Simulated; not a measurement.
The calculation used an electronic-structure code, DFT PBE, scalar-relativistic, plane waves, PAW. All cells share a 420 eV cutoff and Γ-centred k meshes spaced at most about 0.3 Å⁻¹ (about 0.25 or finer for metals, 2π included). No spin polarisation.

Temperature and zero-point effects are left out.

Two forms of TeW were relaxed alike.

A.

```cif
data_structure
_symmetry_space_group_name_H-M 'P6_3/mmc'
_symmetry_Int_Tables_number 194
_cell_length_a 4.4126
_cell_length_b 4.4126
_cell_length_c 5.1866
_cell_angle_alpha 90.000
_cell_angle_beta 90.000
_cell_angle_gamma 120.000
_cell_volume 87.46
loop_
_atom_site_label
_atom_site_type_symbol
_atom_site_symmetry_multiplicity
_atom_site_Wyckoff_symbol
_atom_site_fract_x
_atom_site_fract_y
_atom_site_fract_z
_atom_site_occupancy
Te1 Te 2 c 0.33333 0.66667 0.25000 1
W1 W 2 a 0.00000 0.00000 0.00000 1
```

B.

```cif
data_structure
_symmetry_space_group_name_H-M 'P6_3/m'
_symmetry_Int_Tables_number 176
_cell_length_a 9.5573
_cell_length_b 9.5573
_cell_length_c 4.5624
_cell_angle_alpha 90.000
_cell_angle_beta 90.000
_cell_angle_gamma 120.000
_cell_volume 360.90
loop_
_atom_site_label
_atom_site_type_symbol
_atom_site_symmetry_multiplicity
_atom_site_Wyckoff_symbol
_atom_site_fract_x
_atom_site_fract_y
_atom_site_fract_z
_atom_site_occupancy
Te1 Te 6 h 0.72786 0.61164 0.25000 1
W1 W 6 h 0.05438 0.87173 0.25000 1
```

Task: Which form is favoured at zero pressure, and by what margin per atom?

Result: B is lower, by 0.70 eV/atom. A has the nickel arsenide type, space group P6_3/mmc (No. 194), 21.9 Å³/atom and no gap on its mesh; B has space group P6_3/m (No. 176), 30.1 Å³/atom and no gap. Counting Te atoms around W (those within 1.25 times the shortest such distance or 1.15 times the sum of covalent radii, 1.27 where that leaves under three), A has W 6 and B has W 4. In A, around Te lie 6 W at 2.86 Å; W is surrounded by 2 W at 2.59 Å and 6 Te at 2.86 Å. In B, around Te lie 4 W at 2.86–2.87 Å; W has 6 W at 2.69–2.76 Å and 4 Te at 2.86–2.87 Å. Both come from invented guesses.

No dispersion correction is applied, so the spacing and binding between layers, chains or molecules are poorly described (P6_3/m), and this can change margins and order among such cells. These runs have no spin–orbit coupling, which can matter for Te and W. Cells relaxed within their symmetry can be saddle points.
